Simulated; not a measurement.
# BaTiO₃, relaxation

The command:

```bash
dft run input.yaml --threads 2 --pin off --max-ram 4096MiB --backend cpu --events-out ev --progress --plain --runs-dir out
```

Input:

```yaml
crystal:
  lattice:
    - [3.994484, 0.0, 0.0]
    - [0.149154, 4.072328, 0.0]
    - [0.0, 0.0, 12.857445]
  atoms:
    - { symbol: Ba, position: [0.998914, 0.976607, 0.080162] }
    - { symbol: Ti, position: [0.507125, 0.478398, 0.21883] }
    - { symbol: O, position: [0.980365, 0.484013, 0.222011] }
    - { symbol: O, position: [0.518566, 0.484482, 0.073742] }
    - { symbol: O, position: [0.508422, 0.985703, 0.226512] }
kpoints:
  mp_grid: { grid: [5, 5, 1], shift: [0.5, 0.5, 0.0] }
magnetization:
  spin_polarized: true
scf:
  occupations: { method: fermi_dirac }
  lower_state_search: "off"
hamiltonian:
  pseudopotentials: { kind: paw }
  xc: pbe
  hubbard:
    projectors: atomic
    sites: [{ species: Ti, l: d, u: 3.97, j: 0.56 }]
basis:
  ecutwfc: 420
  fft_grid_basis: typed
relax:
  max_steps: 40
  f_tol: 0.03
output:
  forces: true
  stress: true
  eigenvalues: true
  populations: true
  elf: true
  write_potential: true
  volumetric_format: npy
  dos:
    e_range: [-12, 8]
    de: 0.05
    projected: { site_lists: { Ba: [Ba], O: [O], Ti: [Ti] } }
    method: { smearing: { sigma: 0.1, scheme: gaussian } }
  write_density: true
  bader: false
checkpoint:
  read: saved_state
```

Origin of the cell: a slab in vacuum, so it need not be a known compound.

The smearing width isn't typed, so it takes its default of 0.1 eV.

The saved state is a converged single point of the same cell.

Steps:

| step | ΔF (meV/atom) | max force component (eV/Å) | SCF iterations | step was |
| --- | --- | --- | --- | --- |
| 1 | 0.0 | 1.134 | 7 | accepted |
| 2 | 13.7 | 1.565 | 7 | rejected |
| 3 | -18.5 | 0.473 | 9 | accepted |
| 4 | -23.3 | 0.217 | 7 | accepted |
| 5 | -23.9 | 0.025 | 6 | accepted |
| 6 | -23.9 | 0.025 | 4 | accepted |
| 7 | -23.9 | 0.054 | 7 | rejected |
| 8 | -24.0 | 0.020 | 7 | accepted |

Before:

Space group P1 (No. 1); the run's cell has a = 3.994 Å, b = 4.075 Å, c = 12.857 Å, α = 90.00°, β = 90.00°, γ = 87.90°. Shortest distances: O–Ti 1.87 Å, O–O 2.65 Å, Ba–O 2.72 Å, Ba–Ti 3.31 Å.

After:

Space group P1 (No. 1); the run's cell has a = 3.994 Å, b = 4.075 Å, c = 12.857 Å, α = 90.00°, β = 90.00°, γ = 87.90°. Shortest distances: O–Ti 1.83 Å, Ba–O 2.66 Å, O–O 2.76 Å, Ba–Ti 3.25 Å.

```xyz
5
Lattice="3.9945 0.0000 0.0000 0.1492 4.0723 0.0000 0.0000 0.0000 12.8574" Properties=species:S:1:pos:R:3 pbc="T T T"
Ba    4.1403    3.9606    1.0878
Ti    2.0505    1.8791    2.7636
O     4.0958    2.0075    2.9008
O     2.0821    1.9653    0.9385
O     2.1739    4.0709    2.8686
```

```yaml
Free_energy_lowered_by: 24.0 meV/atom
Final_pressure: -1.03 GPa
Relaxation_steps_listed: 8
```

Caveats: no dipole correction across the slab; spin is on but no moment was typed; stress and pressure are means over slab and vacuum; the SCF threshold is looser than advised for a stress; the exchange-correlation potential is rough where the density is thin.

Time: 30 s of wall time on 2 CPU thread(s) of a shared host, from a saved density.
